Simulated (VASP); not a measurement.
# Sr2Ti3O8 in VASP: further runs

One slab, Sr2Ti3O8, is run at these levels: LDA; tasks: relaxation of the atoms.

Program: VASP 6.6.1. These are calculated values, not measurements. Logs are shortened: lines on timing, memory, paths and dates and some standing lists are left out, and cuts for length are marked.

### 1 The structure

The cell holds a slab with vacuum, 13 atoms: a = 3.860 Å, b = 3.860 Å, c = 27.348 Å, α = 90.00°, β = 90.00°, γ = 90.00°.

The cell was built by a generator and needn't be a form met in nature.

### 2 Relaxation of the atoms, LDA

INCAR reads:

```
PREC = Accurate ; ENCUT = 520
EDIFF = 1E-7 ; ISMEAR = 0
SIGMA = 0.05 ; LREAL = F
LASPH = T ; NELM = 120
ALGO = Normal ; ISIF = 2
LWAVE = F ; LCHARG = F
LDIPOL = T ; IDIPOL = 3
DIPOL = 0.5 0.5 0.500 ; GGA = CA
IBRION = 2 ; NSW = 90
EDIFFG = -0.02 ; KPAR = 4
```

KPOINTS reads:

```
regular mesh
0
Gamma
  9 9 1
```

POSCAR reads:

```
Sr2Ti3O8
1.0
    3.8601100000      0.0000000000      0.0000000000
    0.0000000000      3.8601100000      0.0000000000
    0.0000000000      0.0000000000     27.3476830600
Ti O Sr
3 8 2
Direct
    0.5000000000      0.5000000000      0.3588505700
    0.5000000000      0.5000000000      0.5000000000
    0.5000000000      0.5000000000      0.6411494300
    0.0000000000      0.5000000000      0.3588505700
    0.5000000000      0.0000000000      0.3588505700
    0.5000000000      0.5000000000      0.4294252800
    0.0000000000      0.5000000000      0.5000000000
    0.5000000000      0.0000000000      0.5000000000
    0.5000000000      0.5000000000      0.5705747200
    0.0000000000      0.5000000000      0.6411494300
    0.5000000000      0.0000000000      0.6411494300
    0.0000000000      0.0000000000      0.4294252800
    0.0000000000      0.0000000000      0.5705747200
```

Potentials or basis: VASP PAW LDA potentials, release 64 (Ti_sv, O, Sr_sv).

On the command line:

```bash
$ cat potpaw_LDA.64/Ti_sv/POTCAR potpaw_LDA.64/O/POTCAR potpaw_LDA.64/Sr_sv/POTCAR > POTCAR
$ mpirun -np 4 vasp_std > vasp.out
```

OUTCAR:

```text
PREC = Accurate
   ENCUT = 520
   EDIFF = 1E-7
   ISMEAR = 0
   LREAL = F
   LASPH = T
   NELM = 120
   ISIF = 2
   GGA = CA
   IBRION = 2
   NSW = 90
   EDIFFG = -0.02

 ion  position               nearest neighbor table
   1  0.500  0.500  0.359-   6 1.93   5 1.93   4 1.93   5 1.93   4 1.93  12 3.34  12 3.34  12 3.34
                            12 3.34
   2  0.500  0.500  0.500-   7 1.93   8 1.93   8 1.93   7 1.93   6 1.93   9 1.93  12 3.34  12 3.34
                            13 3.34  13 3.34  12 3.34  13 3.34  12 3.34  13 3.34
   3  0.500  0.500  0.641-   9 1.93  10 1.93  11 1.93  11 1.93  10 1.93  13 3.34  13 3.34  13 3.34
                            13 3.34
   4  0.000  0.500  0.359-   1 1.93   1 1.93  12 2.73  12 2.73
   5  0.500  0.000  0.359-   1 1.93   1 1.93  12 2.73  12 2.73
   6  0.500  0.500  0.429-   1 1.93   2 1.93  12 2.73  12 2.73  12 2.73  12 2.73
   7  0.000  0.500  0.500-   2 1.93   2 1.93  13 2.73  12 2.73  13 2.73  12 2.73
   8  0.500  0.000  0.500-   2 1.93   2 1.93  13 2.73  12 2.73  12 2.73  13 2.73
   9  0.500  0.500  0.571-   3 1.93   2 1.93  13 2.73  13 2.73  13 2.73  13 2.73
  10  0.000  0.500  0.641-   3 1.93   3 1.93  13 2.73  13 2.73
  11  0.500  0.000  0.641-   3 1.93   3 1.93  13 2.73  13 2.73
  12  0.000  0.000  0.429-   4 2.73   5 2.73   4 2.73   5 2.73   6 2.73   6 2.73   6 2.73   6 2.73
                             7 2.73   8 2.73   8 2.73   7 2.73   1 3.34   1 3.34   1 3.34   1 3.34
  13  0.000  0.000  0.571-  10 2.73  11 2.73  10 2.73  11 2.73   9 2.73   9 2.73   9 2.73   9 2.73
                             8 2.73   7 2.73   8 2.73   7 2.73   3 3.34   3 3.34   3 3.34   3 3.34

  LATTYP: Found a simple tetragonal cell.
 ALAT       =     3.8601100000
 C/A-ratio  =     7.0846900891

  Lattice vectors:

 A1 = (   3.8601100000,   0.0000000000,   0.0000000000)
 A2 = (   0.0000000000,   3.8601100000,   0.0000000000)
 A3 = (   0.0000000000,   0.0000000000,  27.3476830600)

Analysis of symmetry for initial positions (statically):
=====================================================================
 Subroutine PRICEL returns:
 Original cell was already a primitive cell.

 Routine SETGRP: Setting up the symmetry group for a
 simple tetragonal supercell.

 Subroutine GETGRP returns: Found 16 space group operations
 (whereof 16 operations were pure point group operations)
 out of a pool of 16 trial point group operations.

The static configuration has the point symmetry D_4h.

Analysis of symmetry for dynamics (positions and initial velocities):
=====================================================================
[... 161 lines left out ...]

--------------------------------------- Ionic step        1  -------------------------------------------

 number of electron     104.0000056 magnetization

 Free energy of the ion-electron system (eV)
  ---------------------------------------------------
  ext. energy  EPLUGINS =         0.00000000
  ---------------------------------------------------
  free energy    TOTEN  =      -115.13021990 eV

  energy without entropy =     -115.13021990  energy(sigma->0) =     -115.13021990

------------------------ aborting loop because EDIFF is reached ----------------------------------------

  FORCE on cell =-STRESS in cart. coord.  units (eV):
  Direction    XX          YY          ZZ          XY          YZ          ZX
  --------------------------------------------------------------------------------------
  -------------------------------------------------------------------------------------
  Total       -6.7734952     -6.7734952     -5.9719944      0.0000000     -0.0000000     -0.0000000
  in kB      -26.6319833    -26.6319833    -23.4806479      0.0000000     -0.0000000     -0.0000000
  external PRESSURE =     -25.5815382 kB  Pullay stress =       0.0000000 kB
[... 122 lines left out ...]
  FREE ENERGIE OF THE ION-ELECTRON SYSTEM (eV)
  ---------------------------------------------------
  free  energy   TOTEN  =      -115.3049224490 eV

  energy  without entropy=     -115.3049224490  energy(sigma->0) =     -115.30492245

[... ionic steps 4 to 12 ...]

--------------------------------------- Ionic step       13  -------------------------------------------

 number of electron     104.0000053 magnetization

------------------------ aborting loop because EDIFF is reached ----------------------------------------
[... 83 lines left out ...]
  FREE ENERGIE OF THE ION-ELECTRON SYSTEM (eV)
  ---------------------------------------------------
  free  energy   TOTEN  =      -115.4072955415 eV

  energy  without entropy=     -115.4072955415  energy(sigma->0) =     -115.40729554

 dipolmoment           0.000000      0.000000      0.000000 electrons x Angstroem

--------------------------------------- Ionic step       15  -------------------------------------------

 number of electron     104.0000053 magnetization

 dipolmoment           0.000000      0.000000     -0.000000 electrons x Angstroem

 Free energy of the ion-electron system (eV)
  ---------------------------------------------------
  ext. energy  EPLUGINS =         0.00000000
  ---------------------------------------------------
  free energy    TOTEN  =      -115.40749272 eV

  energy without entropy =     -115.40749272  energy(sigma->0) =     -115.40749272

 E-fermi :  -1.5387     XC(G=0):  -4.7845

 val. band max:       -1.8645253958   @ k =   0.4444   0.4444   0.0000
 cond. band min:      -0.6788401752   @ k =   0.0000   0.0000   0.0000
 fundamental gap:      1.1856852206
 Fermi energy:        -1.5386991021

 k-point     1 :       0.0000    0.0000    0.0000
  band No.  band energies     occupation
      1     -58.3171      2.00000
      2     -58.0758      2.00000
      3     -58.0758      2.00000
      4     -35.1466      2.00000
      5     -35.0099      2.00000
      6     -34.9758      2.00000
[... 964 lines left out ...]
     61       2.2728      0.00000
     62       2.2923      0.00000

------------------------ aborting loop because EDIFF is reached ----------------------------------------

 vacuum level on the upper side and lower side of the slab       (xc-potential included)        -0.054        -0.054

  FORCE on cell =-STRESS in cart. coord.  units (eV):
  Direction    XX          YY          ZZ          XY          YZ          ZX
  --------------------------------------------------------------------------------------
  -------------------------------------------------------------------------------------
  Total       -4.9145586     -4.9145586     -0.3238513      0.0000000      0.0000000      0.0000000
  in kB      -19.3230289    -19.3230289     -1.2733163      0.0000000      0.0000000      0.0000000
  external PRESSURE =     -13.3064580 kB  Pullay stress =       0.0000000 kB
[... 28 lines left out ...]
  FREE ENERGIE OF THE ION-ELECTRON SYSTEM (eV)
  ---------------------------------------------------
  free  energy   TOTEN  =      -115.4074927171 eV

  energy  without entropy=     -115.4074927171  energy(sigma->0) =     -115.40749272

 reached required accuracy - stopping structural energy minimisation

 vacuum level on the upper side and lower side of the slab         3.641         3.641
```

CONTCAR:

```text
Sr2Ti3O8
   1.00000000000000
     3.8601100000000002    0.0000000000000000    0.0000000000000000
     0.0000000000000000    3.8601100000000002    0.0000000000000000
     0.0000000000000000    0.0000000000000000   27.3476830600000014
  Ti              O               Sr
     3     8     2
Direct
     0.5000000000000000    0.5000000000000000    0.3624516417646986
     0.5000000000000000    0.5000000000000000    0.5000000000000000
     0.5000000000000000    0.5000000000000000    0.6375483582353012
     1.0000000000000000    0.5000000000000000    0.3598770558213085
     0.5000000000000000    1.0000000000000000    0.3598770558213085
     0.5000000000000000    0.5000000000000000    0.4292350447893285
     1.0000000000000000    0.5000000000000000    0.5000000000000000
     0.5000000000000000    1.0000000000000000    0.5000000000000000
     0.5000000000000000    0.5000000000000000    0.5707649552106715
     1.0000000000000000    0.5000000000000000    0.6401229441786915
     0.5000000000000000    1.0000000000000000    0.6401229441786915
     1.0000000000000000    1.0000000000000000    0.4256451357040726
     1.0000000000000000    0.0000000000000000    0.5743548642959274

  0.00000000E+00  0.00000000E+00  0.00000000E+00
  0.00000000E+00  0.00000000E+00  0.00000000E+00
  0.00000000E+00  0.00000000E+00  0.00000000E+00
  0.00000000E+00  0.00000000E+00  0.00000000E+00
  0.00000000E+00  0.00000000E+00  0.00000000E+00
  0.00000000E+00  0.00000000E+00  0.00000000E+00
  0.00000000E+00  0.00000000E+00  0.00000000E+00
  0.00000000E+00  0.00000000E+00  0.00000000E+00
  0.00000000E+00  0.00000000E+00  0.00000000E+00
  0.00000000E+00  0.00000000E+00  0.00000000E+00
  0.00000000E+00  0.00000000E+00  0.00000000E+00
  0.00000000E+00  0.00000000E+00  0.00000000E+00
  0.00000000E+00  0.00000000E+00  0.00000000E+00
```

It took 23 min on 4 MPI ranks of Intel Xeon 6975P-C (Granite Rapids), shared host; peak memory 0.65 GiB.

Results:

```yaml
Free_energy: -115.4075 eV
Energy_gained_by_relaxing: 21.3 meV/atom
Ionic_steps: 15
Largest_force_after_relaxing: 0.019 eV/Å
Band_gap_on_the_k_mesh: 1.19 eV, indirect (least direct gap 1.86 eV)
```

Forces on the atoms (eV/Å):
```
Ti   0.000  0.000  0.019
Ti   0.000  0.000  0.000
Ti   0.000  0.000 -0.019
O    0.000  0.000 -0.002
O    0.000  0.000 -0.002
O    0.000  0.000  0.015
O    0.000  0.000  0.000
O    0.000  0.000  0.000
O    0.000  0.000 -0.015
O    0.000  0.000  0.002
O    0.000  0.000  0.002
Sr   0.000  0.000 -0.008
Sr   0.000  0.000  0.008
```

Step by step:
```csv
step,energy change (eV),largest force (eV/Å),pressure (GPa)
1,0.0000,1.9579,-2.56
2,-0.1202,1.8878,-1.53
3,-0.1747,0.8724,-1.95
4,-0.2532,0.3303,-1.67
5,-0.2569,0.2842,-1.58
6,-0.2731,0.1127,-1.49
7,-0.2764,0.0391,-1.42
8,-0.2764,0.0325,-1.42
9,-0.2765,0.0601,-1.43
10,-0.2765,0.0413,-1.43
11,-0.2767,0.0405,-1.42
12,-0.2770,0.0385,-1.39
13,-0.2769,0.0773,-1.32
14,-0.2771,0.0405,-1.36
15,-0.2773,0.0189,-1.33
```

Final structure:
```
Ti O Sr
1.0
     3.86011    0.00000    0.00000
     0.00000    3.86011    0.00000
     0.00000    0.00000   27.34768
Ti O Sr
3 8 2
Direct
  0.50000 0.50000 0.36245
  0.50000 0.50000 0.50000
  0.50000 0.50000 0.63755
  0.00000 0.50000 0.35988
  0.50000 0.00000 0.35988
  0.50000 0.50000 0.42923
  0.00000 0.50000 0.50000
  0.50000 0.00000 0.50000
  0.50000 0.50000 0.57076
  0.00000 0.50000 0.64012
  0.50000 0.00000 0.64012
  0.00000 0.00000 0.42565
  0.00000 0.00000 0.57435
```

LDA gaps usually lie below the measured ones, often by a third to a half.

### 3 Relaxation of the atoms, LDA

INCAR reads:

```
SYSTEM = Sr2Ti3O8
PREC = Accurate
ENCUT = 520
EDIFF = 1E-6
ISMEAR = 0
SIGMA = 0.05
LREAL = .False.
LASPH = .True.
NELM = 120
ALGO = Normal
ISIF = 2
LWAVE = .False.
LCHARG = .False.
LDIPOL = .True.
IDIPOL = 3
DIPOL = 0.5 0.5 0.500
IBRION = 2
NSW = 90
EDIFFG = -0.02
KPAR = 4
```

KPOINTS reads:

```
regular mesh
0
Gamma
  9 9 1
  0 0 0
```

POSCAR is that of step 2.

Potentials or basis: VASP PAW LDA potentials, release 64 (Ti_sv, O, Sr_sv).

On the command line:

```bash
$ cat potpaw_LDA.64/Ti_sv/POTCAR potpaw_LDA.64/O/POTCAR potpaw_LDA.64/Sr_sv/POTCAR > POTCAR
$ mpirun -np 4 vasp_std > vasp.out
```

Wall time 28 min (4 MPI ranks of Intel Xeon Platinum 8488C (Sapphire Rapids), shared host); peak memory 0.61 GiB.

It converged, with:

```yaml
Free_energy: -115.4075 eV
Energy_gained_by_relaxing: 21.3 meV/atom
Ionic_steps: 15
Largest_force_after_relaxing: 0.017 eV/Å
Band_gap_on_the_k_mesh: 1.19 eV, indirect (least direct gap 1.86 eV)
```

Forces in eV/Å, atoms in the order of the input:
```
Ti   0.000  0.000  0.013
Ti   0.000  0.000  0.000
Ti   0.000  0.000 -0.013
O    0.000  0.000 -0.001
O    0.000  0.000 -0.001
O    0.000  0.000  0.017
O    0.000  0.000  0.000
O    0.000  0.000  0.000
O    0.000  0.000 -0.017
O    0.000  0.000  0.001
O    0.000  0.000  0.001
Sr   0.000  0.000 -0.006
Sr   0.000  0.000  0.006
```

The path:
```tsv
step	energy change (eV)	largest force (eV/Å)	pressure (GPa)
1	0.0000	1.9579	-2.56
2	-0.1202	1.8878	-1.53
3	-0.1747	0.8724	-1.95
4	-0.2532	0.3303	-1.67
5	-0.2569	0.2852	-1.58
6	-0.2731	0.1128	-1.49
7	-0.2763	0.0403	-1.42
8	-0.2763	0.0343	-1.43
9	-0.2765	0.0610	-1.43
10	-0.2765	0.0400	-1.43
11	-0.2767	0.0397	-1.42
12	-0.2770	0.0397	-1.38
13	-0.2768	0.0817	-1.32
14	-0.2771	0.0403	-1.36
15	-0.2773	0.0171	-1.33
```

Final structure:
```xyz
13
Lattice="3.8601 0.0000 0.0000 0.0000 3.8601 0.0000 0.0000 0.0000 27.3477" Properties=species:S:1:pos:R:3 pbc="T T T"
Ti    1.9301    1.9301    9.9123
Ti    1.9301    1.9301   13.6738
Ti    1.9301    1.9301   17.4353
O     3.8601    1.9301    9.8416
O     1.9301    0.0000    9.8416
O     1.9301    1.9301   11.7385
O     0.0000    1.9301   13.6738
O     1.9301    0.0000   13.6738
O     1.9301    1.9301   15.6092
O     0.0000    1.9301   17.5060
O     1.9301    0.0000   17.5060
Sr    3.8601    0.0000   11.6401
Sr    0.0000    0.0000   15.7076
```

Levels at points of the mesh, in eV from the valence-band top:
| k point | band 48 | band 49 | band 50 | band 51 | band 52 | band 53 | band 54 | band 55 | band 56 | band 57 |
| --- | --- | --- | --- | --- | --- | --- | --- | --- | --- | --- |
| (0.00, 0.00, 0.00) | -1.20 | -0.69 | -0.69 | -0.67 | -0.67 | 1.19 | 1.21 | 1.21 | 1.57 | 1.59 |

LDA gaps usually lie below the measured ones, often by a third to a half.
